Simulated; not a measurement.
Crystal: IO$_{2}$, fluorite type, 3 atoms in the cell.

Level of theory: r²SCAN, plane waves, PAW datasets (generated soft set 1).

Cutoff 500 eV; k-mesh 11×11×11 Γ-centred; Fermi–Dirac smearing of 0.1 eV; no spin polarisation; no spin–orbit coupling.

Problem. What equilibrium volume, lattice constant and bulk modulus does this give?

Solution. V₀ = 13.441 Å³/atom (a₀ = 5.443 Å), B₀ = 139 GPa, B₀′ = 4.58. The points behind the fit:

```json
{"V (Å³/atom)": "12.711", "a (Å)": "5.3430", "E − E(min) (meV/atom)": "18.78", "P (GPa)": "8.82"}
{"V (Å³/atom)": "13.125", "a (Å)": "5.4004", "E − E(min) (meV/atom)": "3.05", "P (GPa)": "3.49"}
{"V (Å³/atom)": "13.540", "a (Å)": "5.4567", "E − E(min) (meV/atom)": "0.00", "P (GPa)": "-1.01"}
{"V (Å³/atom)": "13.954", "a (Å)": "5.5118", "E − E(min) (meV/atom)": "7.63", "P (GPa)": "-4.79"}
{"V (Å³/atom)": "14.369", "a (Å)": "5.5659", "E − E(min) (meV/atom)": "24.25", "P (GPa)": "-7.96"}
```

The stress includes the program's correction for the finite plane-wave basis.

This cubic structure is a model: it isn't the usual form of the substance at ambient conditions, and such phases are metastable or hypothetical.
